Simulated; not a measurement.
## TlB: convergence with ecutrho ratio

Input of the first run (ecutrho ratio 4); the others differ in this setting and in those tied to it:

The input input.yaml:

```yaml
crystal:
  lattice:
    - [0.0, 2.91228382, 2.91228382]
    - [2.91228382, 0.0, 2.91228382]
    - [2.91228382, 2.91228382, 0.0]
  atoms:
    - { symbol: Tl, position: [0.751848, 0.74676, 0.762995] }
    - { symbol: B, position: [-0.004936, 0.007198, -0.006956] }
hamiltonian:
  xc: pbe
  pseudopotentials: { kind: paw }
kpoints:
  mp_grid: { grid: [6, 6, 6] }
scf:
  occupations: { method: fermi_dirac, width: 0.1 }
output:
  forces: true
  stress: true
  eigenvalues: true
basis:
  ecutrho_ratio: 4
```

Potentials or basis: built-in PAW.

The run is started by

```bash
$ dft run input.yaml --threads 2 --pin off --max-ram 5632MiB --backend cpu --events-out ev --progress --plain --runs-dir out
```

The cell isn't the ideal one: atoms moved at random, drawn with an rms of 0.05 Å.

The cell was built by a generator and needn't be a form met in nature.

Hardware: 2 threads of Arm Neoverse V2, with other jobs on the host.

| ecutrho ratio | energy less the tightest run, at zero smearing (meV/atom) | SCF cycles | CPU time (s) | peak memory (GiB) |
| --- | --- | --- | --- | --- |
| 4 | 0.00 | 6 | 4.3 | 0.36 |
| 5 | 0.00 | 6 | 4.3 | 0.37 |
| 6 | 0.00 | 6 | 4.3 | 0.38 |
| 8 | 0.00 | 6 | 4.4 | 0.4 |
| 10 | 0.00 | 6 | 4.6 | 0.43 |
| 12 | 0.00 | 6 | 4.7 | 0.45 |

Against the tightest run, the energy stays within 1 meV/atom from 4 on. The tightest run that finished is the yardstick and may itself not be fully converged.

The run has no spin-orbit coupling, so splittings on Tl are missing.
